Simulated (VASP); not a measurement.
CsI: single point with PBE

The system is CsI.

```xyz
2
Lattice="0.0128 3.8932 3.8932 3.8932 0.0128 3.8932 3.8932 3.8932 0.0128" Properties=species:S:1:pos:R:3 pbc="T T T"
Cs    0.0000    0.0000    0.0000
I     3.8996    3.8996    3.8996
```

The cell was built by a generator and needn't be a form met in nature.

The cell isn't the ideal one: epitaxial_111 strain -0.3%.

```yaml
Program: VASP 6.6.1
Task: single point
Functional: PBE
Potentials_or_basis: VASP PAW PBE potentials, release 64 (Cs_sv, I)
Cutoff: 520 eV
k_mesh: 6 × 6 × 6
Occupations: fermi-dirac, width 0.02 eV
Spin: no spin polarisation
```

| Item | Value |
| --- | --- |
| Pressure | 0.3 GPa |
| Band gap on the k mesh | 3.92 eV, direct |

Levels at points of the mesh, in eV from the valence-band top:
```
           k point  band 5  band 6  band 7  band 8  band 9  band 10  band 11  band 12
(0.00, 0.00, 0.00)   -6.73   -0.01    0.00    0.00    3.92     5.64     5.67     5.67
(0.50, 0.00, 0.00)   -6.69   -0.79   -0.35   -0.34    5.89     6.37     7.36     7.39
(0.50, 0.50, 0.00)   -6.80   -0.30   -0.10   -0.10    4.47     5.91     6.99     7.38
(0.50, 0.50, 0.50)   -6.69   -0.79   -0.34   -0.34    5.89     6.36     7.37     7.37
```

It took 100 s on 1 thread of AMD EPYC 7R13 Processor (Zen 3), with other jobs on the host, peak memory 0.24 GiB.

Caveat: spin-orbit coupling is left out, which moves the levels of the heavy elements.
